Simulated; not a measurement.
Computed with DFT PBE, scalar-relativistic, plane waves, PAW. Settings: cutoff 420 eV, Γ-centred meshes spaced at most about 0.3 Å⁻¹, and about 0.25 Å⁻¹ or finer for metals (2π included), Gaussian smearing. Collinear spin in cells that started with moments and kept them past the coarse steps, no spin elsewhere.

Temperature and zero-point effects are left out. All come from trial cells, and lower structures may exist.

Task: Order these relaxed structures of TiTePd₃ by energy, lowest first, with the energy over the lowest of them.
A.

Space group Pm-3m (No. 221). a = 4.727 Å, b = 4.727 Å, c = 4.727 Å, α = 90.00°, β = 90.00°, γ = 90.00°
```csv
atom,site,symmetry,x,y,z
Ti,1a,m-3m,0.0000,0.0000,0.0000
Te,1b,m-3m,0.5000,0.5000,0.5000
Pd,3d,4/mm.m,0.5000,0.0000,0.0000
```

B.

Space group Pm-3m (No. 221). a = 4.914 Å, b = 4.914 Å, c = 4.914 Å, α = 90.00°, β = 90.00°, γ = 90.00°
| atom | site | symmetry | x | y | z |
| --- | --- | --- | --- | --- | --- |
| Ti | 1a | m-3m | 0.0000 | 0.0000 | 0.0000 |
| Te | 1b | m-3m | 0.5000 | 0.5000 | 0.5000 |
| Pd | 3c | 4/mm.m | 0.0000 | 0.5000 | 0.5000 |

Result: A (0 meV/atom), B (76 meV/atom). Forms: A antiperovskite type, Pm-3m, no spin; B antiperovskite type, Pm-3m, moments up to 1.9 μB. Counting Pd or Ti atoms around Te (for each partner element, those within 1.25 times its shortest distance or 1.15 times the sum of covalent radii, where it is the nearest in units of that sum or under 1.3; the shortest distance is added where it is long for a bond): A has Te 12 from 3.3 Å; B has Te 6. Even the lowest lies +0.37 eV/atom against the elements.

Spin–orbit coupling, which can matter for Te, is left out. The magnetic state reached may not be the lowest. Cells relaxed within their symmetry can be saddle points. Some candidate types were left out of the draw beforehand, so a known form may be missing.

Cost: of two of the runs behind this (PBE cell relaxation; inputs of 5 atoms), the shorter needed 38 s of wall time and the longer 2.6 min, on one thread of Arm Neoverse V2. Launch command: `dft run input.yaml --threads 1 --pin off --max-ram 2560MiB --backend cpu --events-out ev --progress --plain --runs-dir out`. The hosts were shared, and the program was a development build.
